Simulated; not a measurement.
## 6 guesses for SiB3 and where they end

Computed with DFT PBE, scalar-relativistic, plane waves, PAW. All cells share a 420 eV cutoff and Γ-centred k meshes spaced about 0.3 Å⁻¹ or finer (0.25 for metals, 2π included). No spin polarisation in the final relaxations.

Each guess was relaxed in cell and atoms at zero pressure, within the symmetry of its start. These are static total energies at zero pressure. Coordination counts B atoms around Si (those within 1.25 times the shortest such distance or 1.15 times the sum of covalent radii; a slash parts the counts of unlike sites).

| guess | made from | start group | V start (Å³/atom) | end group | V end (Å³/atom) | coordination at the end | gap on mesh (eV) | E over the lowest end (meV/atom) |
| --- | --- | --- | --- | --- | --- | --- | --- | --- |
| 1 | ScCl3 type | R-3 | 9.6 | ? | ? | ? | ? | ? |
| 2 | a cell proposed by chemical analogy | R-3m | 9.1 | R-3m | 14.1 | Si 3 | 0 | 133 |
| 3 | BePd3 type | Cmcm | 9.7 | Cmcm | 9.5 | Si 5 | 0 | 102 |
| 4 | Co3H type | P6_3/mmc | 8.1 | P6_3/mmc | 8.1 | Si 6 | 0 | 111 |
| 5 | a cell proposed by chemical analogy | R3m | 9.1 | R3m | 9.3 | Si 4 | 0 | 113 |
| 6 | a cell proposed by chemical analogy | R-3m | 9.1 | R-3m | 9.2 | Si 3/6 | 0 | 0 |

Guess 1 as it starts:

```cif
data_structure
_symmetry_space_group_name_H-M 'R-3:H'
_symmetry_Int_Tables_number 148
_cell_length_a 4.5687
_cell_length_b 4.5687
_cell_length_c 12.7241
_cell_angle_alpha 90.000
_cell_angle_beta 90.000
_cell_angle_gamma 120.000
_cell_volume 230.01
loop_
_atom_site_label
_atom_site_type_symbol
_atom_site_symmetry_multiplicity
_atom_site_Wyckoff_symbol
_atom_site_fract_x
_atom_site_fract_y
_atom_site_fract_z
_atom_site_occupancy
Si1 Si 6 c 0.66667 0.33333 0.00003 1
B1 B 18 f 0.99997 0.33333 0.25133 1
```

**Question.** Fill in the missing row: what does this guess relax into, and where does it rank?

**Answer.** It ends in space group R-3 (No. 148), with a = 4.366 Å, c = 14.842 Å, 10.2 Å³/atom and no gap. It lies 99 meV/atom over the lowest end, above guess 6 and within the noise of guess 3. Counting B atoms around Si, this end has Si 3 and the lowest (guess 6) has Si 3/6. This end holds B–B nets (shortest 1.73 Å); the lowest (guess 6) holds Si–Si pairs (shortest 2.28 Å) and B–B bonds in all directions (shortest 1.76 Å).

```
Si B
1.0
     2.18313    1.26043    4.94726
    -2.18313    1.26043    4.94726
     0.00000   -2.52086    4.94726
Si B
2 6
Cartesian
  0.0000 0.0000 9.1741
  0.0000 0.0000 5.6677
  -1.2016 -1.0892 7.7905
  -0.3424 1.5853 7.7905
  1.5441 -0.4961 7.7905
  1.2016 1.0892 7.0513
  0.3424 -1.5853 7.0513
  -1.5441 0.4961 7.0513
```

Energies over the elements count from the elements' standard structures at the same level, with no fitted energy shifts.

**Question.** Is the lowest end bound against the elements?

**Answer.** No: its formation energy is +0.30 eV/atom. The separate elements lie lower, so it is unstable against them.

For metals, differences of a few meV/atom aren't resolved. No dispersion correction is applied, so the spacing and binding between layers, chains or molecules are poorly described (R-3), and this can change margins and order among such cells. A magnetic state wasn't ruled out in cells without spin, among them R3m. Cells relaxed within their symmetry can be saddle points. A lower structure may well exist outside this small set. Some candidate types were left out of the draw beforehand, so a known form may be missing.

Run times: 12 of the runs behind this (inputs of 8 to 16 atoms; 3 unconverged or failed) lasted 8.4 to 64 s of wall time each (median 18 s), on one thread of AMD EPYC 9R45 (Zen 5). Launch command: `dft run input.yaml --threads 1 --pin off --max-ram 2560MiB --backend cpu --events-out ev --progress --plain --runs-dir out`. The hosts were shared, and the program was a development build.
